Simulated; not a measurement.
# Tl$_{2}$S: all-electron results

```
CELL_PARAMETERS angstrom
0.00000 3.68599 3.68599
3.68599 0.00000 3.68599
3.68599 3.68599 0.00000
ATOMIC_POSITIONS crystal
S 0.00000 0.00000 0.00000
Tl 0.25000 0.25000 0.25000
Tl 0.75000 0.75000 0.75000
```

Atom numbers follow the list: S1, Tl2, Tl3.

The structure comes from a relaxation in the same program, started in the fluorite type, and has space group Fm-3m. Whether it is a known phase or the ground state wasn't checked.

Spin–orbit coupling is left out, though it moves levels of the heavy atoms by tenths of an eV or more.

Methods: DFT, PBE, all-electron LAPW, scalar-relativistic; DFT, PBE, PAW with the program's default frozen-core files, scalar-relativistic.

For LAPW: a Γ-centred 10×10×10 k mesh, Fermi–Dirac smearing of 0.05 eV, basis error target 1 meV/atom, no spin polarisation. PAW takes a cutoff of 420 eV at this cell. The runs share mesh, smearing and spin set-up. Values come from LAPW unless marked.

```yaml
Band_gap: none at this level of theory (metallic, semimetallic, or a small gap that the functional closes)
Volume_per_atom: 225.3 bohr³
Pressure_at_this_cell: 0.01 GPa
```

Give the computed value. Löwdin charges (with 0.04 e of the cell spilling out of the atomic basis, so their sizes and signs hang on that basis).

S1 -0.30, Tl2 0.17 e.

Density of states at the Fermi level (0.2 eV bin): what does the calculation give?

0.02 states/eV per cell.

Bader charges (from the PAW run): what does the calculation give?

S1 -0.93, Tl2 +0.46 e.

Of two timed runs behind this (inputs of 3 atoms), the shorter needed 19 s of wall time and the longer 40 s, on one thread of Arm Neoverse V2. Launch command: `dft run input.yaml --threads 1 --pin off --max-ram 4096MiB --backend cpu --events-out ev --progress --plain --runs-dir out`. The hosts were shared, and the program was a development build.
